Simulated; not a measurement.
The cell is a 12-atom cell of SiGe3O8 built on monoclinic HfO2 (relaxed group P2); cell and atoms were relaxed with r2SCAN. Space group P2 (No. 3), monoclinic; conventional cell a = 4.251 Å, b = 5.255 Å, c = 4.698 Å, β = 90.6°, 8.74 Å³ an atom. Around Si lie 6 O at 1.77–1.84 Å; around Ge lie 6 O at 1.86–1.92 Å; around Ge lie 6 O at 1.85–1.91 Å; around Ge lie 6 O at 1.85–1.96 Å; around O lie 1 Si at 1.77 Å and 2 Ge at 1.89–1.96 Å; around O lie 1 Si at 1.79 Å and 2 Ge at 1.86–1.91 Å; around O lie 3 Ge at 1.85–1.92 Å; around O lie 1 Si at 1.84 Å and 2 Ge at 1.87 Å.

The questions ask for values computed with a PAW code on this geometry. No magnetic order. The prototype was imposed, so other structures may be more stable.

**Question.** Is there a gap with r2SCAN, and of what kind?

**Answer.** With r2SCAN the gap is 3.51 eV and direct, at Γ.

**Question.** How does the gap change from r2SCAN to PBE (6×6×6)?

**Answer.** With PBE the gap is 2.78 eV and direct, at Γ. The gap differs by -0.73 eV from r2SCAN's.

**Question.** Estimate the gap with PBE+SOC on 6×6×6.

**Answer.** With PBE+SOC the gap is 2.78 eV and direct, at Γ. Spin-orbit coupling itself accounts for +0.001 eV. The gap differs by -0.73 eV from r2SCAN's.

**Question.** How does the gap change from r2SCAN to HSE06 (4×4×4)?

**Answer.** HSE06 gives a direct gap of 4.69 eV at Γ. The gap differs by +1.18 eV from r2SCAN's.

**Question.** What does PBE0 give for the gap (4×4×4 mesh)?

**Answer.** The PBE0 gap is direct at Γ: 5.42 eV. The gap differs by +1.91 eV from r2SCAN's.

Only the levels marked +SOC include spin-orbit coupling.

The meshes of the hybrids are coarse, so their gaps aren't converged to the digits shown.

Timing: 7 timed runs behind this (inputs of 12 atoms) took 4.5 to 72 s of wall time each (median 36 s), on one NVIDIA H100 GPU, with 2 threads of AMD EPYC 7R13 (Zen 3). Among them: PBE band structure, 4.5 s; r2SCAN single point, 5.8 s; r2SCAN relaxation, 36 s; PBE relaxation, 45 s; HSE06 single point, 69 s; PBE0 single point, 72 s. The times give a sense of scale, and aren't a controlled comparison. The hosts were shared, so the times are rough. The program was a development build.
